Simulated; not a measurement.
The elements of this relaxed trial crystal are hidden behind letters.

```
lattice vectors (Å)
   2.4011   -4.1955    0.0000
   2.4011    4.1955    0.0000
   0.0000    0.0000    8.6773
fractional positions
X 0.0000 0.0000 0.5000
Z 0.5000 0.5000 0.0000
Z 0.0000 0.5000 0.2495
Z 0.5000 0.0000 0.7505
Q 0.1533 0.8467 0.0000
Q 0.6515 0.3485 0.5000
Q 0.8467 0.1533 0.0000
Q 0.3485 0.6515 0.5000
Q 0.3406 0.1523 0.2524
Q 0.8477 0.6594 0.7476
Q 0.6594 0.8477 0.2524
Q 0.1523 0.3406 0.7476
```

Method: DFT PBE, scalar-relativistic, plane waves, PAW. Cutoff 420 eV, Γ-centred 10×10×6 mesh (12-atom cell), Gaussian smearing of 0.10 eV, no spin polarisation.

| Quantity | Value |
| --- | --- |
| Space group | C222 (No. 21) |
| Conventional cell | a = 4.802 Å, b = 8.391 Å, c = 8.677 Å |
| Volume per atom | 14.57 Å³ |
| Density | 7.74 g/cm³ |
| Energy over the elements | −0.48 eV/atom |
| Gap on the 10×10×6 mesh of the 12-atom cell | 0 eV (a metal) |

Energies are uncorrected and count from the elements' standard states at the same level.

**Question.** X is a d-block element of period 4, Z is a d-block element of period 6 and Q is a p-block element of period 3. Which elements are they?

**Answer.** X = Ti, Z = Ta, Q = Si, so the formula is Ta3TiSi8. Density times volume gives a mean mass of 7.74 × 14.57/1.6605 = 67.9 u per atom, and this set has 67.9 u. Ti has 8 Si at 2.58–2.72 Å, 2 Si at 2.92 Å and 4 Ta at 3.25 Å; Ta on a site of symmetry 222 is surrounded by 8 Si at 2.63–2.72 Å, 2 Si at 2.91 Å and 4 Ta at 3.24 Å; Si on a site of symmetry 2 has 3 Si at 2.54–2.57 Å, 4 Ta at 2.60–2.72 Å, 2 Si at 2.90 Å, 1 Ta at 2.91 Å and 4 Si at 3.24–3.28 Å; 3 more sites not described. Other sets within the hints have nearly the same mass, so mass alone doesn't settle it; this one was computed.

These runs have no spin–orbit coupling, which can matter for Ta. A later test with randomly moved atoms came back to the same energy, though modes that don't fit the test's cell weren't probed.

Wall-clock times with 12 atoms in the input, where recorded: PBE single point (2 runs), 3.3 to 16 s each; PBE cell relaxation (2 runs), 28 s to 3.1 min each. They ran on 4 threads of Intel Xeon at 2.7 GHz. Launch command: `dft run input.yaml --threads 4 --pin off --max-ram 8192MiB --backend cpu --events-out ev --progress --plain --runs-dir out`. This isn't a like-for-like benchmark. The hosts were shared, and the program was a development build.
